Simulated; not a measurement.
## Na$_{2}$AsAu, settings compared

Run with:

```bash
dft run input.yaml --threads 1 --pin off --max-ram 2560MiB --backend cpu --events-out ev --progress --plain --runs-dir out
```

Input:

```yaml
crystal:
  lattice:
    - [4.471445, 3.599848, 0.0]
    - [4.471445, -3.599848, 0.0]
    - [0.0, 0.0, -5.466819]
  atoms:
    - { symbol: Au, position: [0.5, 0.5, 0.0] }
    - { symbol: Au, position: [0.5, 0.5, 0.5] }
    - { symbol: As, position: [0.2405, 0.7595, 0.75] }
    - { symbol: As, position: [0.7595, 0.2405, 0.25] }
    - { symbol: Na, position: [0.6861, 0.9685, 0.75] }
    - { symbol: Na, position: [0.3139, 0.0315, 0.25] }
    - { symbol: Na, position: [0.9685, 0.6861, 0.25] }
    - { symbol: Na, position: [0.0315, 0.3139, 0.75] }
  symmetry: { tolerance: 0.0003 }
kpoints:
  mp_grid: { grid: [3, 3, 4], shift: [0, 0, 0] }
magnetization:
  spin_polarized: false
scf:
  occupations: { method: methfessel_paxton, width: 0.0133 }
hamiltonian:
  pseudopotentials: { kind: paw }
  xc: pbe
basis:
  ecutwfc: 420
output:
  forces: true
  stress: true
  eigenvalues: true
  write_density: true
  write_potential: true
  elf: true
  volumetric_format: npy
relax:
  max_steps: 40
  cell: {}
```

Origin of the cell: a known structure type with other elements, at an estimated volume, so it need not be a known compound.

Output of this run (shortened):

```
SCF iter   1: F=—  HF=-41959.350740 eV  Δρ=1.86e-3  dr2=7.49e-3  defer=2
SCF iter   2: F=—  HF=-41959.353819 eV  S|Δr|=    0.00e0  Δρ=2.02e-3  dr2=1.04e-2  defer=57
SCF iter   3: F=—  HF=-41959.352348 eV  S|Δr|=    0.00e0  Δρ=8.40e-4  dr2=1.79e-3  defer=57
SCF iter   4: F=—  HF=-41959.352097 eV  S|Δr|=    0.00e0  Δρ=3.01e-4  dr2=2.15e-4  defer=57
SCF iter   5: F=—  HF=-41959.352077 eV  S|Δr|=    0.00e0  Δρ=2.82e-5  dr2=2.09e-6  defer=57
SCF iter   6: F=—  HF=-41959.352076 eV  S|Δr|=    0.00e0  Δρ=1.50e-5  dr2=7.10e-7  defer=57
SCF iter   7: F=-41959.352076 eV  HF=-41959.352076 eV  S|Δr|=    0.00e0  Δρ=5.57e-6  dr2=7.48e-8
relax step   1: F+E_penalty+E_count = -41959.352076 eV  Δ(F+E_penalty+E_count) = +0.000e0 eV  max|allowed force component| = 4.356e0 eV/Å  Δτ_max = 0.0000 Å  P = +9.002 GPa  Ω = 175.994 Å³  ( […]
relax step   2: F+E_penalty+E_count = -41960.503922 eV  Δ(F+E_penalty+E_count) = -1.152e0 eV  max|allowed force component| = 3.634e-1 eV/Å  Δτ_max = 0.1753 Å  P = +0.718 GPa  Ω = 185.246 Å³ […]
relax step   3: F+E_penalty+E_count = -41960.541504 eV  Δ(F+E_penalty+E_count) = -3.758e-2 eV  max|allowed force component| = 1.056e-1 eV/Å  Δτ_max = 0.0379 Å  P = +0.290 GPa  Ω = 185.534 Å³ […]
relax step   4: F+E_penalty+E_count = -41960.556425 eV  Δ(F+E_penalty+E_count) = -1.492e-2 eV  max|allowed force component| = 3.020e-2 eV/Å  Δτ_max = 0.0391 Å  P = -0.016 GPa  Ω = 186.395 Å³ […]
relax step   5: F+E_penalty+E_count = -41960.556810 eV  Δ(F+E_penalty+E_count) = -3.855e-4 eV  max|allowed force component| = 1.344e-2 eV/Å  Δτ_max = 0.0060 Å  P = -0.002 GPa  Ω = 186.519 Å³ […]
relax step   6: F+E_penalty+E_count = -41960.556907 eV  Δ(F+E_penalty+E_count) = -9.623e-5 eV  max|allowed force component| = 3.631e-3 eV/Å  Δτ_max = 0.0021 Å  P = +0.004 GPa  Ω = 186.593 Å³ […]
relax step   7: F+E_penalty+E_count = -41960.559020 eV  Δ(F+E_penalty+E_count) = -2.114e-3 eV  max|allowed force component| = 4.137e-3 eV/Å  Δτ_max = 0.0000 Å  P = +0.019 GPa  Ω = 186.593 Å³  stress off target by 4.47e-2 GPa […]
SCF 7 converged in 8 iterations: F = -41960.559020 eV  dr2 = 5.13e-11
basis re-selected at this cell: Δ(F+E_penalty+E_count) = -2.114e-3 eV, ΔP = +0.015 GPa vs the last step (what re-selecting the basis moved, of the pressure what is left beyond the Pulay corre […]
SCF converged after 8 iterations
Stability not checked: this state was not tested for a lower state beside it, because cold or Methfessel-Paxton smearing, or corrected tetrahedra, fill the levels in a way that the test cannot read (fill_not_monotonic; […]
Free energy (F): -41960.559020 eV
Harris-Foulkes:  -41960.559020 eV  (|F-HF|=1.46e-11)
Internal energy: -41960.559020 eV  (E = F + TS)
E sigma→0 (E₀):  -41960.559020 eV
Fermi energy:    7.360885 eV
--- Per-component energies (eV) ---
  E_band       = -2173.021823
  E_kinetic    = 1899.993215
  E_local      = -14871.299080  (includes V_loc(G=0)·N_el)
  E_nonlocal   = -734.511753
  E_hartree    = 6431.525135
  E_xc         = -771.520118
  E_vxc        = -910.719653  (∫ρ·V_xc dr)
  E_paw        = -24136.479789  (= ΣΔE_a)
  E_vpaw       = -419.538087  (= ΣTr[D̂ρ^β])
  E_aug_tail   = 0.002684  (compensation charges beyond the density's cutoff)
  E_ewald      = -9778.269314
  E_smearing   = 0.000000  (= −TS)
  Σ components = -41960.559020   (vs F -41960.559020, Δ=0.00e0)
--- Forces (eV/Å), atoms counted from 1 ---
  atom   1  Au     0.000000     0.000000    -0.000000
  atom   2  Au     0.000000    -0.000000    -0.000000
  atom   3  As    -0.000000     0.004137     0.000000
  atom   4  As     0.000000    -0.004137    -0.000000
  atom   5  Na    -0.000952     0.000081    -0.000000
  atom   6  Na     0.000952    -0.000081     0.000000
  atom   7  Na    -0.000952    -0.000081     0.000000
  atom   8  Na     0.000952     0.000081    -0.000000
  max |Σ_I F_I| component: 5.42e-19 eV/Å
--- Stress (GPa, compression-positive) ---
        0.018052      -0.000000      -0.000000
       -0.000000      -0.005728       0.000000
       -0.000000       0.000000       0.044735
  P = ⅓ Tr σ = 0.0190 GPa (0.190 kbar)
--- Relaxed structure (6 steps of the walk, 6 accepted, 1 SCFs on fresh bases) ---
  F+E_penalty+E_count = -41960.559020 eV   max|allowed force component| = 4.137e-3 eV/Å   (the final SCF, on the basis selected at the relaxed cell)
  cell:  # Å, volume = 186.5929 Å³
    - [4.466240, 3.537230, 0.0]
    - [4.466240, -3.537230, 0.0]
    - [0.0, 0.0, -5.905542]
  atoms:
    - { symbol: Au, position: [0.500000, 0.500000, 0.0] }
    - { symbol: Au, position: [0.500000, 0.500000, 0.5] }
    - { symbol: As, position: [0.209846, 0.790154, 0.75] }
    - { symbol: As, position: [0.790154, 0.209846, 0.25] }
    - { symbol: Na, position: [0.664691, 0.973725, 0.75] }
    - { symbol: Na, position: [0.335309, 0.026275, 0.25] }
    - { symbol: Na, position: [0.973725, 0.664691, 0.25] }
    - { symbol: Na, position: [0.026275, 0.335309, 0.75] }
```

The same input was run again with these changes:

1. `kpoints.mp_grid.grid` [3, 3, 4] → [2, 2, 3]; `scf.algorithm` default → density_mixing; `relax.f_tol` default → 0.1; `relax.max_displacement` default → 0.5
2. `relax.f_tol` default → 0.05; `relax.max_displacement` default → 0.1
3. `scf.lower_state_search` default → light
4. `hamiltonian.dispersion` default → d3bjatm; `scf.mixing.algorithm` default → msr1; `scf.mixing.beta` default → 0.5; `scf.mixing.ndim` default → 8

```csv
run,end,SCF iterations,volume (Å³/atom),max force component (eV/Å),moment (μB),ΔE(σ→0) (meV/atom)
base,converged,46,23.32,0.004,–,0
1,converged,59,23.65,0.001,–,23.76
2,converged,63,23.33,0.004,–,0.00
3,converged,46,23.32,0.004,–,0.00
4,converged,53,21.85,0.003,–,–
```

Energies are compared only where functional, datasets, charge and starting cell are the same.

Not properties of the system: run 1 (too coarse or loose: `kpoints.mp_grid.grid` = [2, 2, 3]).

Caveats of the base run: no spin-orbit coupling, though heavy elements are present; the relaxation held the start's symmetry, so the end may be a saddle point.

The base run took 31 s on 1 thread of Intel(R) Xeon(R) 6975P-C (Granite Rapids), with other jobs on the host, peak memory 0.55 GiB, from the program's own first density.
